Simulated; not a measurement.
What DFT gives for Si2GeRh2

```
CELL_PARAMETERS angstrom
-2.99056 5.89552 2.76245
2.91385 -0.10319 2.89211
2.80692 2.85406 0.00375
ATOMIC_POSITIONS crystal
Rh 0.13758 0.37077 0.19009
Rh 0.61169 0.81950 0.27499
Si 0.99641 0.98839 0.01672
Si 0.49416 0.55553 0.00379
Ge 0.85300 0.65239 0.84008
```

Method: PBEsol, spin-orbit coupling; PAW, plane waves to 420 eV, 3×5×6 (shifted by 0, 0.5, 0.5 steps) mesh, cold occupations (width 0.0107 eV), atoms fixed.

The state carries no moments; the state need not be the lowest.

- Stress: The pressure is -3.2 GPa (compression positive), so with the atoms held at these fractions the cell would first shrink; the forces are large, so a full relaxation may end otherwise. The principal stresses -13.5, -6.4, 10.3 GPa differ, so its shape would change too.
- Formation energy: 0.31 eV an atom against the elements' usual phases (free molecules for gases, crystals otherwise, with no correction for O₂ or N₂), so at this geometry it isn't bound against them. Relaxing would lower it.
- Charges: Bader charges in e: Si +0.70 to +0.89, Ge -0.06, Rh -0.92 to -0.61. In the mean Si gives up most and Rh takes most.
- At the Fermi level: It is a metal, with about 3.7 states/eV a cell as the mean within 0.25 eV of the Fermi level, mostly Rh d (51 %) and Si p (22 %).

Origin: a cell with a point defect, so it need not be a known compound. Caveats: the k mesh is coarse if the cell is a metal; atoms or cell far from equilibrium; the SCF threshold is loose for a stress.

Timing: the run behind this (5 atoms in its input) took 3.6 min of wall time on 2 threads (processor not recorded). The program was a development build.
